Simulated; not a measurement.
# Hf started on a Sn site in rutile SnO2, 72 atoms, charge 0

All numbers come from an electronic-structure code (PAW, plane waves, no spin–orbit coupling) at the single k point (¼, ¼, ¼) without its symmetry partners. The atoms were relaxed with PBEsol in a fixed cell; other functionals are single points on those atoms unless said otherwise. The valence top and gap of the host come from its small cell on a dense mesh, with the band extrema sought between the mesh points, lined up by the mean potential, PBEsol gap 0.92 eV, HSE06 gap 2.75 eV.

Relaxed structure:

```
Sn Hf O
1.0
     9.53809    0.00000    0.00000
     0.00000    9.53809    0.00000
     0.00000    0.00000    9.63630
Sn Hf O
23 1 48
Direct
  0.00014 0.99963 0.00014
  0.00024 0.99954 0.33358
  0.99999 0.99971 0.66698
  0.00010 0.49965 0.00021
  0.00003 0.49959 0.33359
  0.00013 0.49953 0.66704
  0.50013 0.99965 0.00021
  0.49995 0.99966 0.33356
  0.50012 0.99956 0.66703
  0.50010 0.49961 0.99972
  0.49996 0.49970 0.66746
  0.24921 0.24873 0.16708
  0.24924 0.24871 0.50006
  0.25058 0.25005 0.83359
  0.24998 0.74979 0.16640
  0.24978 0.74967 0.50083
  0.24984 0.74997 0.83359
  0.75035 0.24937 0.16638
  0.75019 0.24936 0.50077
  0.75036 0.24945 0.83359
  0.75094 0.75054 0.16703
  0.75093 0.75051 0.50002
  0.74964 0.74913 0.83352
  0.50024 0.49942 0.33353
  0.15343 0.15265 0.99991
  0.15242 0.15171 0.33355
  0.15328 0.15282 0.66728
  0.15260 0.65306 0.99999
  0.15355 0.65247 0.33357
  0.15245 0.65310 0.66727
  0.65342 0.15226 0.99993
  0.65297 0.15312 0.33349
  0.65385 0.15186 0.66729
  0.65303 0.65266 0.00092
  0.65423 0.65366 0.33359
  0.65293 0.65273 0.66611
  0.34708 0.34668 0.00100
  0.34605 0.34547 0.33355
  0.34701 0.34665 0.66625
  0.34633 0.84740 0.99994
  0.34690 0.84635 0.33372
  0.34660 0.84716 0.66714
  0.84788 0.34595 0.99995
  0.84653 0.34670 0.33360
  0.84767 0.34611 0.66715
  0.84682 0.84648 0.99989
  0.84779 0.84753 0.33355
  0.84681 0.84651 0.66719
  0.09702 0.40275 0.16699
  0.09707 0.40278 0.50013
  0.09759 0.40317 0.83360
  0.09675 0.90257 0.16661
  0.09689 0.90275 0.50059
  0.09661 0.90273 0.83351
  0.59763 0.40241 0.16641
  0.59734 0.40219 0.50077
  0.59721 0.40283 0.83354
  0.59674 0.90260 0.16697
  0.59685 0.90276 0.50009
  0.59640 0.90204 0.83364
  0.40329 0.09665 0.16695
  0.40347 0.09676 0.50023
  0.40376 0.09708 0.83353
  0.40293 0.59712 0.16651
  0.40270 0.59689 0.50057
  0.40300 0.59668 0.83363
  0.90325 0.09638 0.16658
  0.90338 0.09661 0.50048
  0.90337 0.09638 0.83363
  0.90311 0.59644 0.16697
  0.90317 0.59644 0.50019
  0.90247 0.59594 0.83356
```

Chemical potentials μ are those of reference phases of the elements at zero temperature by the same functional (the usual solids, diamond for C, grey Sn, and the molecules H2, N2, O2, F2, Cl2, Br2 and S8).

```csv
functional,E(defect) − E(host) − Σ nμ + q·E_VBM (eV),monopole (eV),alignment (eV),formation energy at E_F = VBM (eV),moment (μB),"wall time, shared host"
PBEsol,-5.10,0.00,0.00,-5.10,0 (no spin),48 s on 7 threads of Neoverse-V2 (relaxation)
HSE06,-5.60,0.00,0.00,-5.60,0 (no spin),9.4 min on 7 threads of Neoverse-V2
```

HSE06 one-electron levels near the gap (the ten most localised at most), from the host's valence top:

| level (eV) | spin | filling | atoms sharing it | element of the atom with most weight |
| --- | --- | --- | --- | --- |
| -0.16 | both | 2.00 | 48.6 | spread |

All elements are taken at their own reference at once; growth conditions shift these energies, within the limits that competing phases set.

One k point and a cell of this size can leave errors of several tenths of an eV in such numbers.
